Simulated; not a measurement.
CrCdC4N4: from a guess to a relaxed structure

These are results of DFT PBE, scalar-relativistic, plane waves, PAW, not measurements. Cutoff 420 eV, Gaussian smearing, Γ-centred meshes. Cell and atoms relax first on a coarse mesh and then on a finer one. In between, the cell is made exact in the group found at 0.06 Å. In metals the finer mesh still leaves noise of several meV/atom or more. The steps can't lower the symmetry of their start. Collinear spin, starting moments Cr 3.0 μB.

Recipe of this trial structure of CrCdC4N4: two interpenetrating cyanide-bridged diamond nets (P-43m, No. 215). Lengths were set from tabulated atomic sizes, so they are only a guess.

Space group P-43m (No. 215). a = 6.011 Å, b = 6.011 Å, c = 6.011 Å, α = 90.00°, β = 90.00°, γ = 90.00°
```csv
atom,site,symmetry,x,y,z
Cr,1a,-43m,0.0000,0.0000,0.0000
Cd,1b,-43m,0.5000,0.5000,0.5000
C,4e,.3m,0.1861,0.1861,0.1861
N,4e,.3m,0.2985,0.2985,0.2985
```

The zero of energy is the elements' standard structures at the same level (N₂ as a molecule); no fitted shifts are applied.

Q: Describe the relaxed structure.

A: The symmetry stays P-43m (No. 215). The volume per atom grows by 12.3 %, from 21.7 to 24.4 Å³. The shortest distance stays 1.17 Å (C–N). Conventional cell: a = 6.248 Å. Cr is surrounded by 4 C at 2.05 Å; around Cd lie 4 N at 2.19 Å; around C lie 1 N at 1.17 Å and 1 Cr at 2.05 Å; N has 1 C at 1.17 Å and 1 Cd at 2.19 Å.

```xyz
10
Lattice="6.2476 0.0000 0.0000 0.0000 6.2476 0.0000 0.0000 0.0000 6.2476" Properties=species:S:1:pos:R:3 pbc="T T T"
Cr    0.0000    0.0000    0.0000
Cd    3.1238    3.1238    3.1238
C     1.1864    1.1864    1.1864
C     1.1864    5.0612    5.0612
C     5.0612    1.1864    5.0612
C     5.0612    5.0612    1.1864
N     1.8614    1.8614    1.8614
N     1.8614    4.3862    4.3862
N     4.3862    1.8614    4.3862
N     4.3862    4.3862    1.8614
```

Q: How does it come out in energy, and is it a metal?

A:

| Item | Value |
| --- | --- |
| Energy over the elements | +0.45 eV/atom |
| Gap on the 6×6×6 mesh of the 10-atom cell | 0 eV (a metal) |
| Net moment per atom | 0.40 μB |
| Moment by site | Cr 2.7 μB |

A positive value: parting into the elements would lower its energy.

The last run used collinear spin and Gaussian smearing of 0.10 eV. The reference form of C is held partly by dispersion forces, which this level lacks. The magnetic state reached may not be the lowest. A later test with randomly moved atoms led to a structure 77 meV/atom lower, so this end is a saddle point or a shallow minimum. Site moments count only spheres around the atoms; the net moment includes the space between them.

Wall time of the runs with 10 atoms in the input, where recorded: PBE single point, 11 s; PBE cell relaxation (2 runs), 58 to 60 s each. They ran on one thread of AMD EPYC 9R45 (Zen 5). Launch command: `dft run input.yaml --threads 1 --pin off --max-ram 2560MiB --backend cpu --events-out ev --progress --plain --runs-dir out`. The times give a sense of scale, and aren't a controlled comparison. The hosts were shared with other jobs. The program was a development build.
